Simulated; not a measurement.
**Band structure of YN**

```xyz
2
Lattice="0.0000 2.6393 2.6393 2.6393 0.0000 2.6393 2.6393 2.6393 0.0000" Properties=species:S:1:pos:R:3 pbc="T T T"
Y     0.0000    0.0000    0.0000
N     1.3197    1.3197    1.3197
```

Atoms are numbered in the order listed.

The structure comes from a relaxation in the same program, started in the zincblende type, and has space group F-43m. Whether it is a known phase or the ground state wasn't checked.

Theory: DFT, PBE, all-electron LAPW, scalar-relativistic.

Settings: a Γ-centred 12×12×12 k mesh, Fermi–Dirac smearing of 0.08 eV, basis error target 1 meV/atom, no spin polarisation.

Points in fractions of the reciprocal vectors of this cell: Γ (0, 0, 0), X (-0.5, -0.5, 0), U (-0.375, -0.375, 0.25), K (-0.375, 0, 0.375), L (0, 0, 0.5), W (-0.5, -0.25, 0.25). The path joins them by straight lines in the order Γ–X–U–K–Γ–L–W–X; legs that retrace an earlier one aren't tabulated. Energies are in eV from the top of the valence band.

Task: Metal or insulator at this level of theory?

Result: An insulator or semiconductor: gap 2.06 eV, indirect from W (-0.5, -0.25, 0.25) to Γ.

Task: Tabulate bands 14 to 20, counted from the lowest band of the run, along the path.

Result: 
```tsv
k (1/Å)	point	band 14	band 15	band 16	band 17	band 18	band 19	band 20
0.00	Γ	-20.17	-11.83	-1.53	-1.53	-1.53	2.06	5.44
0.30		-20.20	-11.65	-1.92	-1.36	-1.36	2.95	4.64
0.60		-20.27	-11.27	-2.39	-0.89	-0.89	3.20	4.85
0.89		-20.34	-10.95	-2.55	-0.31	-0.31	2.43	5.53
1.19	X	-20.37	-10.83	-2.57	-0.03	-0.03	2.30	5.16
1.30		-20.37	-10.83	-2.53	-0.05	-0.05	2.29	5.10
1.40		-20.36	-10.83	-2.41	-0.12	-0.11	2.27	5.01
1.51		-20.35	-10.82	-2.22	-0.24	-0.21	2.25	5.00
1.61	U	-20.33	-10.83	-2.00	-0.42	-0.33	2.30	5.10
1.79		-20.34	-10.84	-1.80	-0.81	-0.22	2.40	4.81
1.98		-20.34	-10.84	-1.57	-1.13	-0.16	2.47	4.59
2.16		-20.34	-10.84	-1.80	-0.81	-0.22	2.40	4.81
2.34	K	-20.33	-10.83	-2.00	-0.42	-0.33	2.30	5.10
2.66		-20.27	-10.96	-1.39	-1.27	-0.75	3.35	4.80
2.97		-20.22	-11.25	-1.92	-1.16	-1.14	4.34	4.46
3.29		-20.18	-11.64	-1.85	-1.42	-1.36	3.03	4.91
3.60	Γ	-20.17	-11.83	-1.53	-1.53	-1.53	2.06	5.44
3.86		-20.19	-11.70	-1.76	-1.44	-1.44	2.74	5.22
4.12		-20.21	-11.41	-1.93	-1.25	-1.25	3.95	5.04
4.38		-20.24	-11.17	-1.73	-1.09	-1.09	4.41	5.34
4.63	L	-20.25	-11.08	-1.52	-1.04	-1.04	4.31	5.74
4.84		-20.26	-11.03	-1.47	-1.13	-0.93	3.99	5.35
5.05		-20.30	-10.93	-1.44	-1.24	-0.58	3.18	4.90
5.26		-20.34	-10.84	-1.57	-1.13	-0.16	2.47	4.59
5.48	W	-20.38	-10.81	-1.63	-1.04	0.00	2.21	4.47
5.62		-20.38	-10.81	-1.89	-0.77	0.00	2.22	4.55
5.77		-20.37	-10.82	-2.24	-0.39	-0.01	2.25	4.78
5.92		-20.37	-10.83	-2.48	-0.12	-0.02	2.29	5.04
6.07	X	-20.37	-10.83	-2.57	-0.03	-0.03	2.30	5.16
```

Kohn–Sham gaps of semilocal functionals usually fall short of measured ones.

Cost: the run behind this (2 atoms in its input) took 30 s of wall time on one thread (processor not recorded). The program was a development build.
